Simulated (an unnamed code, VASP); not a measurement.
**CaF2 in VASP and in the unnamed code**

```
CELL_PARAMETERS angstrom
0.00000 2.75538 2.75538
2.75538 0.00000 2.75538
2.75538 2.75538 0.00000
ATOMIC_POSITIONS crystal
Ca 0.00000 0.00000 0.00000
F 0.75000 0.75000 0.75000
F 0.25000 0.25000 0.25000
```

Alike in both runs: functional PBE; k mesh 8 × 8 × 8; occupations gaussian, width 0.02 eV; no spin polarisation.

The unnamed code relaxed the structure, and its values are those at the end. VASP's run is a single point on that final structure, the one shown.

|  | VASP | unnamed code |
| --- | --- | --- |
| version | VASP 6.6.1 | unnamed code |
| potentials or method | VASP PAW PBE potentials, release 64 (Ca_sv, F) | scalar-relativistic, plane waves, PAW |
| plane-wave cutoff (eV) | 520 | 420 |
| valence electrons in the cell | 24 | 24 |

```tsv
	VASP	unnamed code	unnamed code less VASP
gap on the k mesh at the Fermi level (eV)	7.12	7.14	+0.022
least direct gap on the mesh (eV)	7.37	7.39	+0.022
pressure (GPa)	0.2	0.0	-0.21
```

A k mesh can miss the band edges. PBE gaps usually lie below the measured ones, often by a third to a half.

Cost of the runs:

|  | VASP | unnamed code |
| --- | --- | --- |
| wall time | not given | 4.2 s |
| run on | 1 core | 1 thread |
| processor | Intel Xeon 6975P-C (Granite Rapids) | Intel Xeon Platinum 8259CL (Skylake/Cascade Lake) |
| launch command | `mpirun -np 1 vasp_std > vasp.out` | `dft run input.yaml --threads 1 --pin off --max-ram 2048MiB --backend cpu --events-out ev --progress --plain --runs-dir out` |

Each run was timed once on a host shared with other jobs, which can slow it. The unnamed code's time covers its whole relaxation, of 3 steps. The unnamed code was a development build. These times show the scale of the cost.
